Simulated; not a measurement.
The calculation used DFT PBE, scalar-relativistic, plane waves, PAW. Cutoff 420 eV, Γ-centred meshes of about 0.25 Å⁻¹ or finer for metals and 0.3 Å⁻¹ for insulators (2π included), Gaussian smearing. No spin polarisation.

Structures of Ta4In, relaxed with PBE:

A.

```
Ta In
1.0
     0.00000    2.35536   11.71386
     1.71700    0.00000   11.71386
     1.71700    2.35536    0.00000
Ta In
4 1
Direct
  0.39538 0.39538 0.60462
  0.60462 0.60462 0.39538
  0.20091 0.20091 0.79909
  0.79909 0.79909 0.20091
  0.00000 0.00000 0.00000
```

B.

```
Ta In
1.0
    -1.72511    1.72511    7.93474
     1.72511   -1.72511    7.93474
     1.72511    1.72511   -7.93474
Ta In
4 1
Direct
  0.19945 0.19945 0.00000
  0.60545 0.60545 0.00000
  0.39454 0.39454 0.00000
  0.80054 0.80054 0.00000
  0.00000 0.00000 0.00000
```

C.

```
Ta In
1.0
    -3.69362    3.69362    1.74996
     3.69362   -3.69362    1.74996
     3.69362    3.69362   -1.74996
Ta In
4 1
Direct
  0.40359 0.81022 0.21382
  0.18978 0.40359 0.59337
  0.59641 0.18978 0.78618
  0.81022 0.59641 0.40663
  0.00000 0.00000 0.00000
```

With PBE the energies per atom relative to A are: B −16 meV, C +12 meV.

**Question.** Does r2SCAN, as single points on these cells at 500 eV, keep the order?

**Answer.** Two of them come within 10 meV/atom on cells that aren't relaxed at this level, so their order isn't resolved.

| cell | group | coarse PBE screen (meV/atom, to 10) | PBE, fine mesh (meV/atom) | r2SCAN at the PBE cell (meV/atom) | r2SCAN pressure (GPa) | gap PBE (eV) | gap r2SCAN (eV) |
| --- | --- | --- | --- | --- | --- | --- | --- |
| A | Fmmm | 0 | 0 | 0 | -2.6 | 0.00 | 0.00 |
| B | I4/mmm | 0 | -16 | -29 | -2.7 | 0.00 | 0.00 |
| C | I4/m | 30 | 12 | -7 | -2.7 | 0.00 | 0.00 |

Energies count from A, gaps are read on the mesh, and pressure is positive in compression.

Even the lowest cell shown lies +0.06 eV/atom against the elements' standard structures at this level. For metals, differences of a few meV/atom aren't resolved. These runs have no spin–orbit coupling, which can matter for Ta. With atoms moved at random, A, B and C came back.

Wall time of the runs, where recorded: r2SCAN single point (3 runs, 5 atoms), 21 to 45 s each on one thread; PBE cell relaxation (3 runs, 5 atoms), 40 s to 2 min each on one thread; PBE phonon run, 4.1 min on 3 threads. They ran on AMD EPYC 9R45 (Zen 5). Launch command of the longest: `dft run input.yaml --threads 3 --pin off --max-ram 7680MiB --backend cpu --events-out ev --progress --plain --runs-dir out`. This isn't a like-for-like benchmark. The hosts were shared, and the program was a development build.
